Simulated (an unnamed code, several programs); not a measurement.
An ordered 8-atom cell of ZnSnP2 on the zincblende lattice (P-4m2), relaxed with PBE in the unnamed code (plane waves, PAW): the symmetry is P-4m2 (No. 115, tetragonal); conventional cell a = 4.093 Å, c = 11.315 Å, 23.69 Å³ an atom. Around Zn lie 4 P at 2.36–2.46 Å; around P lie 4 Zn at 2.36 Å; around P lie 2 Zn at 2.46 Å and 2 Sn at 2.53 Å; around Sn lie 4 P at 2.53–2.62 Å; around P lie 4 Sn at 2.62 Å. The cell was then scaled with its shape and fractional coordinates held, which makes it stiffer than a relaxed compression. Note: simulated data, non-magnetic, for a generated structure that need not be the stable one.

```csv
V (Å³/atom),E (meV/atom)
22.272,17.97
23.694,0.00
24.405,3.83
25.116,14.54
```

Q: Pass a cubic E = c₀ + c₁u + c₂u² + c₃u³, with u = V − 23.872 Å³, through these points.

A: c₀ = 0.24, c₁ = +2.770, c₂ = 7.730, c₃ = -0.5785 (meV and Å³).

Q: Where is the minimum, and what bulk modulus follows?

A: dE/du = 0 at u = -0.176, so V₀ = 23.70 Å³. B = V₀ d²E/dV² = 23.70 × (2c₂ + 6c₃u) = 23.70 × 16.070 = 381 meV/Å³, and 1 meV/Å³ is 0.16022 GPa: 61 GPa. A third-order Birch-Murnaghan fit to all five points gives 23.69 Å³ and 61 GPa.

Q: Predict the energy and the pressure at the withheld volume, 22.983 Å³.

A: With u = -0.889: E ≈ 4.29 meV and P = −dE/dV ≈ +1.98 GPa. The run gives 4.26 meV and, from its stress, +1.97 GPa.

Time and hardware: 5 of the runs behind this (PBE single point; inputs of 8 atoms) needed 9.7 to 12 s of wall time each (median 10 s), on 2 threads of Arm Neoverse V2. Launch command: `dft run input.yaml --threads 2 --pin off --max-ram 3686MiB --backend cpu --events-out ev --progress --plain --runs-dir out`. The hosts were shared, and the unnamed code was a development build.
